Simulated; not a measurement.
BiYO₃ in the cubic perovskite structure, relaxed with r2SCAN, was run under altered settings. All numbers are computed, without spin polarisation but where a row says otherwise.

```
CELL_PARAMETERS angstrom
4.29896 0.00000 0.00000
0.00000 4.29896 0.00000
0.00000 0.00000 4.29896
ATOMIC_POSITIONS crystal
Bi 0.00000 0.00000 0.00000
Y 0.50000 0.50000 0.50000
O 0.50000 0.50000 0.00000
O 0.50000 0.00000 0.50000
O 0.00000 0.50000 0.50000
```

The base run's other keys:
```yaml
kpoints:
  mp_grid: { grid: [4, 4, 4] }
hamiltonian:
  xc: hse06
scf:
  occupations: { method: fermi_dirac, width: 0.02 }
  n_extra_bands: 5
```

It takes 22 iterations with 1551 plane waves at 420 eV and 10 k points, and leaves a mean stress of -1.80 GPa. The gap over this mesh is 1.012 eV. It ran on 4 threads of Arm Neoverse N1, on a shared host.

Outcomes, with energy and stress as changes against the base:

| setting | outcome | ΔF (meV/atom) | Δ mean stress (GPa) | gap on the mesh (eV) | iterations | wall time |
| --- | --- | --- | --- | --- | --- | --- |
| PBE hybrid, exx coeff 0.75, omega 0.1 1/Å | converged | – | -8.1 | 4.107 | 34 | 34 s |
| scf.n_extra_bands: 0 | refused | – | – | – | – | 2.2 s |

A dash marks a value that wasn't obtained or can't be compared. Stress is positive in compression. The base took 28 s.

- PBE hybrid, exx coeff 0.75, omega 0.1 1/Å. That is 75 % exact exchange, screened with ω = 0.1 1/Å, against HSE06's 25 % screened at 0.208 1/Å. The mean stress moves by -8.1 GPa and the gap on the mesh by +3.095 eV (to 4.107). Totals of different functionals aren't comparable. The program warns that on this mesh the truncation of the exchange isn't bounded, so part of the change can be an error of the mesh.
- scf.n_extra_bands: 0. The input is refused before any iteration. Error: inconsistent input (scf.n_extra_bands, scf.occupations.method): n_bands = 22 leaves no empty band above the 22 bands per channel that the deck's 44 electrons occupy, and the occupations search for the Fermi level (a smearing at a finite width, or tetrahedra) […]

Spin-orbit coupling is left out; in compounds of Pb, Bi, Tl or Hg it can lower a gap by up to about 1 eV, split its edges or invert the bands.

The stress of a hybrid is loosely converged in these runs.

The meshes of the hybrids are coarse, so their gaps aren't converged to the digits shown.
